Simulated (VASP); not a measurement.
# SiO (Pm-3m) in VASP: settings compared, part 2 of 2

VASP 6.6.1.

## (4) Single point, PBE (supercell [4, 4, 4], atoms moved at random, drawn with an rms of 0.05 Å)

INCAR reads:

```
SYSTEM = SiO
PREC     = Accurate       ! precision mode
ENCUT    = 520            ! plane-wave cutoff, eV
EDIFF    = 1E-5           ! SCF threshold, eV
ISMEAR   = 0              ! smearing method
SIGMA    = 0.05           ! smearing width, eV
LREAL    = Auto         
LASPH    = .TRUE.         ! aspherical terms in the spheres
NELM     = 80             ! most SCF steps
ALGO     = Normal         ! electronic algorithm
ISIF     = 2              ! what is computed and relaxed
LWAVE    = .FALSE.        ! write WAVECAR
LCHARG   = .FALSE.        ! write CHGCAR
GGA      = PE             ! functional
NSIM     = 16           
LUSENCCL = .FALSE.
```

KPOINTS reads:

```
Automatic mesh
0
G
  1 1 1
  0 0 0
```

POSCAR reads:

```
SiO
1.0
   11.2278800000      0.0000000000      0.0000000000
    0.0000000000     11.2278800000      0.0000000000
    0.0000000000      0.0000000000     11.2278800000
Si O
64 64
Direct
    0.0009230000      0.0021950000      0.0008830000
   -0.0034820000      0.0024190000      0.2511930000
   -0.0014350000      0.0015530000      0.5009740000
    0.0007860000      0.0000760000      0.7514610000
   -0.0019680000      0.2495650000     -0.0012880000
    0.0016000000      0.2501060000      0.2492190000
[... 120 lines left out ...]
    0.8732130000      0.8764430000      0.6253120000
    0.8790580000      0.8749960000      0.8776460000
```

Potentials or basis: VASP PAW PBE potentials, release 64 (Si, O).

Command:

```
$ cat potpaw_PBE.64/Si/POTCAR potpaw_PBE.64/O/POTCAR > POTCAR
$ mpirun -np 1 vasp_gam > vasp.out
```

OUTCAR:

```text
SYSTEM = SiO
   PREC = Accurate
   ENCUT = 520
   EDIFF = 1E-5
   ISMEAR = 0
   LREAL = Auto
   LASPH = .TRUE.
   NELM = 80
   ISIF = 2
   GGA = PE

 ion  position               nearest neighbor table
   1  0.001  0.002  0.001-  65 2.38 113 2.40 125 2.41 128 2.41  68 2.43 116 2.43  77 2.43  80 2.49
                             5 2.78   4 2.80  49 2.80   2 2.81  17 2.81  13 2.88
   2  0.997  0.002  0.251- 114 2.37  65 2.42  66 2.42 125 2.44  78 2.44 126 2.45 113 2.46  77 2.46
                            50 2.76   6 2.78   3 2.80   1 2.81  18 2.82  14 2.87
   3  0.999  0.002  0.501- 114 2.38  79 2.42 115 2.42  66 2.43 127 2.43 126 2.43  67 2.45  78 2.51
                            51 2.77   7 2.78   2 2.80   4 2.81  19 2.85  15 2.85
   4  0.001  0.000  0.751-  67 2.39 116 2.40 128 2.42  80 2.42  68 2.44 127 2.45 115 2.46  79 2.46
                            20 2.80   1 2.80  16 2.81   3 2.81  52 2.84   8 2.85
   5  0.998  0.250  0.999- 113 2.35 116 2.41  69 2.42  72 2.45 120 2.45 117 2.45  68 2.48  65 2.51
                             9 2.76   8 2.76   1 2.78   6 2.81  53 2.82  21 2.83
   6  0.002  0.250  0.249-  66 2.38  69 2.43  70 2.44 113 2.44 117 2.46 114 2.47  65 2.48 118 2.50
                            22 2.76   2 2.78  10 2.81   5 2.81   7 2.82  54 2.83
   7  0.998  0.249  0.500-  66 2.39 119 2.42 114 2.42  71 2.44 115 2.45 118 2.46  70 2.47  67 2.50
                             3 2.78  11 2.78  55 2.80   6 2.82   8 2.84  23 2.84
   8  0.999  0.253  0.753-  72 2.36 119 2.39 116 2.41 120 2.41  71 2.43  67 2.47 115 2.49  68 2.50
                             5 2.76  56 2.78  12 2.79  24 2.82   7 2.84   4 2.85
   9  0.993  0.495  1.000- 117 2.35 120 2.37 121 2.42  69 2.42  72 2.46  76 2.47 124 2.47  73 2.50
[... 235 lines left out ...]
 127  0.873  0.876  0.625-  51 2.41   3 2.43  16 2.44  52 2.45   4 2.45  64 2.45  63 2.47  15 2.47

 128  0.879  0.875  0.878-  13 2.41  61 2.41   1 2.41   4 2.42  49 2.42  16 2.43  52 2.46  64 2.46

  LATTYP: Found a simple cubic cell.
 ALAT       =    11.2278800000

  Lattice vectors:

 A1 = (  11.2278800000,   0.0000000000,   0.0000000000)
 A2 = (   0.0000000000,  11.2278800000,   0.0000000000)
 A3 = (   0.0000000000,   0.0000000000,  11.2278800000)

Analysis of symmetry for initial positions (statically):
=====================================================================
 Subroutine PRICEL returns:
 Original cell was already a primitive cell.

 Routine SETGRP: Setting up the symmetry group for a
 simple cubic supercell.

[... 188 lines left out ...]
 maximum number of plane-waves:     19045
 NGX is ok and might be reduce to    84
   NGX = 41   NGY = 41   NGZ = 41

 number of electron     639.9999971 magnetization

 Free energy of the ion-electron system (eV)
  ---------------------------------------------------
  ext. energy  EPLUGINS =         0.00000000
  ---------------------------------------------------
  free energy    TOTEN  =      -663.70461169 eV

  energy without entropy =     -663.50420067  energy(sigma->0) =     -663.60440618

 E-fermi :   7.7495     XC(G=0): -11.4475

 val. band max:        7.7473518454   @ k =   0.0000   0.0000   0.0000
 cond. band min:       7.7506829610   @ k =   0.0000   0.0000   0.0000
 fundamental gap:      0.0033311156
 Fermi energy:         7.7495220232

 k-point     1 :       0.0000    0.0000    0.0000
  band No.  band energies     occupation
      1     -11.8417      2.00000
      2     -11.4072      2.00000
      3     -11.3401      2.00000
      4     -11.3295      2.00000
      5     -11.3083      2.00000
      6     -11.2820      2.00000
[... 324 lines left out ...]
    331       9.3172      0.00000
    332       9.3379      0.00000
 [bands above 332 left out]

------------------------ aborting loop because EDIFF is reached ----------------------------------------

  FORCE on cell =-STRESS in cart. coord.  units (eV):
  Direction    XX          YY          ZZ          XY          YZ          ZX
  --------------------------------------------------------------------------------------
  -------------------------------------------------------------------------------------
  Total        4.3246540      4.0405454      4.0747471      0.2948707      0.3362729     -0.1056758
  in kB        4.8951800      4.5735906      4.6123043      0.3337713      0.3806353     -0.1196170
  external PRESSURE =       4.6936916 kB  Pullay stress =       0.0000000 kB

 VOLUME and BASIS-vectors are now :
 -----------------------------------------------------------------------------
  energy-cutoff  :      520.00
  volume of cell :     1415.45
      direct lattice vectors                 reciprocal lattice vectors
    11.227880000  0.000000000  0.000000000     0.089064009  0.000000000  0.000000000
     0.000000000 11.227880000  0.000000000     0.000000000  0.089064009  0.000000000
     0.000000000  0.000000000 11.227880000     0.000000000  0.000000000  0.089064009

 POSITION                                       TOTAL-FORCE (eV/Angst)
 -----------------------------------------------------------------------------------
      0.01036      0.02465      0.00991         0.102597     -0.139206      0.115045
     11.18878      0.02716      2.82036         0.177388     -0.092306      0.202299
     11.21177      0.01744      5.62488         0.047372      0.009681      0.108277
      0.00883      0.00085      8.43731        -0.064830      0.191673      0.026643
     11.20578      2.80209     11.21342        -0.222241     -0.172851      0.163086
      0.01796      2.80816      2.79820         0.112543      0.068705      0.093934
[... 120 lines left out ...]
      9.80433      9.84060      7.02093        -0.013778      0.011113     -0.045388
      9.86996      9.82435      9.85410        -0.181017      0.024420      0.061008
 -----------------------------------------------------------------------------------
    total drift:                               -0.000858      0.006481      0.016223

  FREE ENERGIE OF THE ION-ELECTRON SYSTEM (eV)
  ---------------------------------------------------
  free  energy   TOTEN  =      -663.7046116890 eV

  energy  without entropy=     -663.5042006670  energy(sigma->0) =     -663.60440618
```

OSZICAR:

```text
N       E                     dE             d eps       ncg     rms          rms(c)
DAV:   1     0.541571039878E+04    0.54157E+04   -0.35828E+05   770   0.164E+03
DAV:   2    -0.242176495927E+02   -0.54399E+04   -0.50830E+04  1092   0.343E+02
DAV:   3    -0.718424071165E+03   -0.69421E+03   -0.67018E+03   996   0.116E+02
DAV:   4    -0.742038158237E+03   -0.23614E+02   -0.23314E+02   932   0.230E+01
DAV:   5    -0.742786423804E+03   -0.74827E+00   -0.74613E+00   964   0.374E+00    0.545E+01
DAV:   6    -0.673172051333E+03    0.69614E+02   -0.69133E+02   900   0.376E+01    0.311E+01
DAV:   7    -0.664469000868E+03    0.87031E+01   -0.56017E+01   932   0.125E+01    0.117E+01
DAV:   8    -0.664344322152E+03    0.12468E+00   -0.11144E+01  1060   0.565E+00    0.622E+00
DAV:   9    -0.664074246367E+03    0.27008E+00   -0.29097E+00  1092   0.341E+00    0.597E+00
DAV:  10    -0.663875222402E+03    0.19902E+00   -0.20902E+00  1220   0.220E+00    0.446E+00
DAV:  11    -0.663706997722E+03    0.16822E+00   -0.80251E-01  1124   0.148E+00    0.120E+00
DAV:  12    -0.663703895360E+03    0.31024E-02   -0.18074E-01  1092   0.746E-01    0.611E-01
DAV:  13    -0.663704558588E+03   -0.66323E-03   -0.30755E-02  1092   0.340E-01    0.346E-01
DAV:  14    -0.663704422589E+03    0.13600E-03   -0.85026E-03  1092   0.184E-01    0.183E-01
DAV:  15    -0.663704647725E+03   -0.22514E-03   -0.21348E-03  1060   0.101E-01    0.864E-02
DAV:  16    -0.663704606767E+03    0.40958E-04   -0.69636E-04  1060   0.539E-02    0.314E-02
DAV:  17    -0.663704615809E+03   -0.90417E-05   -0.18127E-04  1028   0.260E-02    0.221E-02
DAV:  18    -0.663704611689E+03    0.41202E-05   -0.34550E-05   580   0.126E-02
   1 F= -.66370461E+03 E0= -.66360441E+03  d E =-.200411E+00
```

It took 3.4 min on 1 × NVIDIA H100 80GB with 1 thread of AMD EPYC 7R13 (Zen 3), shared host; peak memory 3.3 GiB.

These settings aren't checked as converged: the numbers below hold their error.

What came out:

| Property | Result |
| --- | --- |
| Free energy | -663.7046 eV |
| Pressure | 0.5 GPa |
| Largest force | 0.576 eV/Å |
| Band gap on the k mesh | 0.00 eV |

Caveat: the k mesh is coarse (spacing up to 0.56 Å⁻¹), so the values aren't converged; an odd mesh through Γ misses points on the zone boundary, where band edges often lie.

## (5) Single point, HSE06 (supercell [3, 3, 2], atoms moved at random, drawn with an rms of 0.05 Å)

POSCAR reads:

```
SiO
1.0
    8.4209100000      0.0000000000      0.0000000000
    0.0000000000      8.4209100000      0.0000000000
    0.0000000000      0.0000000000      5.6139400000
Si O
18 18
Direct
    0.0012310000      0.0029270000      0.0017660000
   -0.0046430000      0.0032250000      0.5023850000
   -0.0019130000      0.3354040000      0.0019480000
    0.0010480000      0.3334350000      0.5029220000
   -0.0026240000      0.6660860000     -0.0025760000
    0.0021330000      0.6668080000      0.4984370000
    0.3305480000     -0.0009160000      0.0000440000
    0.3323510000      0.0046100000      0.5053800000
    0.3236750000      0.3266040000     -0.0009340000
    0.3318290000      0.3340940000      0.5011610000
    0.3408780000      0.6627050000     -0.0020180000
    0.3406110000      0.6689710000      0.5035430000
    0.6648350000     -0.0058710000      0.0008950000
    0.6670550000     -0.0043730000      0.4963490000
    0.6664100000      0.3299680000     -0.0005250000
    0.6670070000      0.3334600000      0.4972940000
    0.6687820000      0.6698420000      0.0017150000
    0.6637520000      0.6692730000      0.4973200000
    0.1697990000      0.1628480000      0.2548870000
    0.1665950000      0.1622180000      0.7483230000
    0.1668590000      0.5009720000      0.2447510000
    0.1627220000      0.5007110000      0.7475060000
    0.1675060000      0.8360390000      0.2411890000
    0.1675730000      0.8376960000      0.7484100000
    0.4971110000      0.1693470000      0.2513540000
    0.5031920000      0.1654370000      0.7420810000
    0.4996080000      0.4984120000      0.2541430000
    0.5006900000      0.4941900000      0.7436130000
    0.5031490000      0.8357550000      0.2465790000
    0.4999960000      0.8349210000      0.7525030000
    0.8364550000      0.1675800000      0.2494930000
    0.8324110000      0.1704280000      0.7379720000
    0.8328390000      0.5001180000      0.2423830000
    0.8345190000      0.4976800000      0.7546090000
    0.8328860000      0.8357170000      0.2565130000
    0.8346980000      0.8302140000      0.7419080000
```

INCAR.step1 reads:

```
SYSTEM = SiO
PREC = Accurate
ENCUT = 520
EDIFF = 1E-5
ISMEAR = 0
SIGMA = 0.05
LREAL = Auto
LASPH = .True.
NELM = 100
ALGO = Normal
ISIF = 2
LWAVE = .True.
NSIM = 16
GGA = PE
LUSENCCL = .False.
```

INCAR.step2 reads:

```
SYSTEM = SiO
PREC = Accurate
ENCUT = 520
EDIFF = 1E-5
ISMEAR = 0
SIGMA = 0.05
LREAL = Auto
LASPH = .True.
NELM = 100
ALGO = Normal
ISIF = 2
LWAVE = .False.
LCHARG = .False.
GGA = PE
LHFCALC = .True.
HFSCREEN = 0.2
PRECFOCK = Fast
NSIM = 16
ISTART = 1
LUSENCCL = .False.
```

KPOINTS reads:

```
Automatic mesh
0
Gamma
  1 1 1
  0 0 0
```

Command:

```
$ cat potpaw_PBE.64/Si/POTCAR potpaw_PBE.64/O/POTCAR > POTCAR
$ cp INCAR.step1 INCAR
$ mpirun -np 1 vasp_gam > vasp.out
$ cp INCAR.step2 INCAR
$ mpirun -np 1 vasp_gam > vasp.out
```

It took 4 min on 1 × NVIDIA H100 80GB with 1 thread of AMD EPYC 7R13 (Zen 3), shared host; peak memory 2.8 GiB.

These settings aren't checked as converged: the numbers below hold their error.

Results:

```
Free energy            : -234.7690 eV
Pressure               : -6.5 GPa
Largest force          : 0.723 eV/Å
Band gap on the k mesh : 1.48 eV
```

Caveat: the k mesh is coarse (spacing up to 1.12 Å⁻¹), so the values aren't converged, least of all with exact exchange; the PAW data sets were made with another functional, which shifts forces and pressure a little; an odd mesh through Γ misses points on the zone boundary, where band edges often lie.

## (6) Single point, r2SCAN0 (supercell [3, 3, 2], atoms moved at random, drawn with an rms of 0.05 Å)

POSCAR is that of step 5.

INCAR.step1 reads:

```
SYSTEM = SiO
  PREC = Accurate
  ENCUT = 520
  EDIFF = 1E-5
  ISMEAR = 0
  SIGMA = 0.05
  LREAL = Auto
  LASPH = .TRUE.
  NELM = 60
  ALGO = Normal
  ISIF = 2
  LWAVE = .TRUE.
  LCHARG = .FALSE.
  NSIM = 16
  GGA = PE
  LUSENCCL = .FALSE.
```

INCAR.step2 reads:

```
SYSTEM = SiO
  PREC = Accurate
  ENCUT = 520
  EDIFF = 1E-5
  ISMEAR = 0
  SIGMA = 0.05
  LREAL = Auto
  LASPH = .TRUE.
  NELM = 60
  ALGO = Normal
  ISIF = 2
  LWAVE = .FALSE.
  LCHARG = .FALSE.
  METAGGA = R2SCAN
  LHFCALC = .TRUE.
  AEXX = 0.25
  LMIXTAU = .TRUE.
  PRECFOCK = Fast
  NSIM = 16
  ISTART = 1
  LUSENCCL = .FALSE.
```

KPOINTS reads:

```
regular mesh
0
G
  1 1 1
  0 0 0
```

Potentials or basis: VASP PAW PBE potentials, release 64 (Si, O).

Command:

```
$ cat potpaw_PBE.64/Si/POTCAR potpaw_PBE.64/O/POTCAR > POTCAR
$ cp INCAR.step1 INCAR
$ mpirun -np 1 vasp_gam > vasp.out
$ cp INCAR.step2 INCAR
$ mpirun -np 1 vasp_gam > vasp.out
```

It took 7.7 min on 1 × NVIDIA H100 80GB with 1 thread of AMD EPYC 7R13 (Zen 3), shared host; peak memory 2.8 GiB.

The run converged, but some of its settings lie outside the range that counts as converged, so its numbers aren't taken as properties of the crystal.

Results:

* Free energy: -309.9163 eV
* Pressure: -6.8 GPa
* Largest force: 0.777 eV/Å
* Band gap on the k mesh: 2.28 eV

Caveat: the k mesh is coarse (spacing up to 1.12 Å⁻¹), so the values aren't converged, least of all with exact exchange; the PAW data sets were made with another functional, which shifts forces and pressure a little; an odd mesh through Γ misses points on the zone boundary, where band edges often lie.
